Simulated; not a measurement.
Notes on Mg₃Fe

```
Mg Fe
1.0
     4.38258   -0.02277   -0.02586
    -2.21101    3.91553    0.08442
    -0.04677    0.14933    8.15862
Mg Fe
6 2
Cartesian
  -0.0615 2.6980 4.7801
  2.2172 1.2251 0.7547
  -0.0934 2.7356 7.5382
  2.2282 1.1831 3.3604
  0.0749 0.1314 2.0716
  0.1058 0.1291 6.2006
  0.0690 2.6913 2.1997
  1.9759 1.4102 6.0404
```

Level: revPBE, no spin polarisation; 420 eV; 5×5×3 (shifted by 0.5, 0, 0.5 steps) mesh; fermi-dirac occupations (width 0.0402 eV); the program, fixed geometry.

- At the Fermi level: It is a metal, with about 11 states/eV a cell as the mean within 0.25 eV of the Fermi level, mostly Fe d (81 %).
- Forces: The largest is on Mg6: 2.31 eV/Å, components (-2.25, -0.52, -0.05). It makes 158° with the line to a nearest neighbour, Fe8 at 2.27 Å, pointing away from it.
- Contacts: Mg–Fe at 2.27 Å: least valence density 0.28 e/Å³ and ELF 0.13 there. Mg–Mg at 2.61 Å: least valence density 0.15 e/Å³ and ELF 0.27 there. These are pseudo-fields; inside the PAW spheres they differ from the all-electron ones.
- Stress: The pressure is 7.7 GPa (compression positive), so with the atoms held at these fractions the cell would first expand; the forces are large, so a full relaxation may end otherwise. The principal stresses 4.9, 6.9, 11.3 GPa differ, so its shape would change too.

Origin: a cell with some sites substituted, so it need not be a known compound. Caveats: no spin polarisation, so a magnetic state may lie lower; the k mesh is coarse if the cell is a metal; atoms or cell far from equilibrium; forces of this functional can be a tenth off on these datasets.

Run time: the run behind this (8 atoms in its input) took 2 min on 2 threads (processor not recorded). The program was a development build.
